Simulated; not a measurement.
# NaAlTe2: the cost of one run

Computed with an electronic-structure code (DFT r2SCAN, scalar-relativistic, plane waves, PAW, unless a step's input says otherwise).

**1. The starting structure**

Symmetry: I4/mcm, No. 140, tetragonal system. The conventional cell has a = 8.264 Å, b = 8.264 Å, c = 6.851 Å, α = 90.00°, β = 90.00°, γ = 90.00°. Na (site symmetry 422) is surrounded by 2 Na at 3.43 Å and 8 Te at 3.51 Å. Al (site symmetry -42m) is surrounded by 4 Te at 2.64 Å. Around Te (site symmetry m2m) lie 2 Al at 2.64 Å and 4 Na at 3.51 Å.

Structure file:

```
CELL_PARAMETERS angstrom
-4.13219 4.13219 3.42528
4.13219 -4.13219 3.42528
4.13219 4.13219 -3.42528
ATOMIC_POSITIONS crystal
Na 0.75000 0.75000 0.00000
Na 0.25000 0.25000 0.00000
Al 0.25000 0.75000 0.50000
Al 0.75000 0.25000 0.50000
Te 0.17226 0.67226 0.84452
Te 0.67226 0.82774 0.50000
Te 0.32774 0.17226 0.50000
Te 0.82774 0.32774 0.15548
```

The structure comes from the Materials Project (structure only).

(A quick probe on a coarse mesh, which set the mesh and smearing, is not shown.)

**3. Reference: the cell as listed**

input.yaml reads:

```yaml
crystal:
  lattice:
    - [-4.1321936987, 4.1321936987, 3.4252818649]
    - [4.1321936987, -4.1321936987, 3.4252818649]
    - [4.1321936987, 4.1321936987, -3.4252818649]
  atoms:
    - { symbol: Na, position: [0.75, 0.75, 0.0] }
    - { symbol: Na, position: [0.25, 0.25, 0.0] }
    - { symbol: Al, position: [0.25, 0.75, 0.5] }
    - { symbol: Al, position: [0.75, 0.25, 0.5] }
    - { symbol: Te, position: [0.17225884, 0.67225884, 0.84451768] }
    - { symbol: Te, position: [0.67225884, 0.82774116, 0.5] }
    - { symbol: Te, position: [0.32774116, 0.17225884, 0.5] }
    - { symbol: Te, position: [0.82774116, 0.32774116, 0.15548232] }
basis:
  ecutwfc: 500
kpoints:
  mp_grid: { grid: [6, 6, 6] }
hamiltonian:
  xc: r2scan
scf:
  occupations: { method: gaussian, width: 0.02 }
output:
  forces: true
  stress: true
  eigenvalues: true
  populations: true
```

Started as:

```console
$ dft run input.yaml --threads 1 --pin off --max-ram 2560MiB --backend cpu --events-out ev --progress --plain --runs-dir out
```

**Question.** How long does this run take on 1 thread of Arm Neoverse V2, shared host, and how much memory does it need?

About 49 s, with a peak of 1.1 GiB.
